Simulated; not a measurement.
Level of theory: DFT PBE, scalar-relativistic, plane waves, PAW. All cells share a 420 eV cutoff and Γ-centred k meshes spaced about 0.3 Å⁻¹ or finer (0.25 for metals, 2π included). No spin polarisation.

All energies are static (0 K, no zero-point motion).

Compare these two cells of Hf7N, each relaxed at this level.

A.

```
CELL_PARAMETERS angstrom
4.22288 2.43808 2.61260
-4.22288 2.43808 2.61260
0.00000 -4.87616 2.61260
ATOMIC_POSITIONS crystal
Hf 0.21925 0.34983 0.92648
Hf 0.92648 0.21925 0.34983
Hf 0.65017 0.07352 0.78075
Hf 0.07352 0.78075 0.65017
Hf 0.78075 0.65017 0.07352
Hf 0.34983 0.92648 0.21925
Hf 0.50000 0.50000 0.50000
N 0.00000 0.00000 0.00000
```

B.

```
CELL_PARAMETERS angstrom
3.20271 0.00000 0.00000
-1.60135 2.77362 0.00000
0.00000 0.00000 18.04946
ATOMIC_POSITIONS crystal
Hf 0.33333 0.66667 0.07185
Hf 0.66667 0.33333 0.92815
Hf 0.66667 0.33333 0.21632
Hf 0.33333 0.66667 0.35807
Hf 0.33333 0.66667 0.78368
Hf 0.66667 0.33333 0.64193
Hf 0.00000 0.00000 0.50000
N 0.00000 0.00000 0.00000
```

Problem. Which is lower in energy, and by how much?

Solution. B is lower, by 7 meV/atom. A has space group R-3 (No. 148), 20.2 Å³/atom and no gap on its mesh; B has space group P-3m1 (No. 164), 20.0 Å³/atom and no gap. Counting Hf atoms around N (those within 1.25 times the shortest such distance or 1.15 times the sum of covalent radii, 1.27 where that leaves under three), A and B both have N 6. Both come from trial cells of a structure search, whose lowest cell (P6_3/mmc, 20.0 Å³/atom) lies 29 meV/atom below the lower of the two.

The k mesh leaves some 4 meV/atom of noise in the energy of each metallic cell. These runs have no spin–orbit coupling, which can matter for Hf. A magnetic state wasn't ruled out in cells without spin, among them R-3, P-3m1. Cells relaxed within their symmetry can be saddle points. Some structure types and database cells were kept out of the candidates from the start, so a known form may be missing.

Run times: 3 of the runs behind this (PBE cell relaxation; inputs of 8 to 16 atoms) took 4.2 to 13 min of wall time each, on one thread of AMD EPYC 7R43 (Zen 3). Launch command: `dft run input.yaml --threads 1 --pin off --max-ram 2560MiB --backend cpu --events-out ev --progress --plain --runs-dir out`. The hosts were shared with other jobs. The program was a development build.
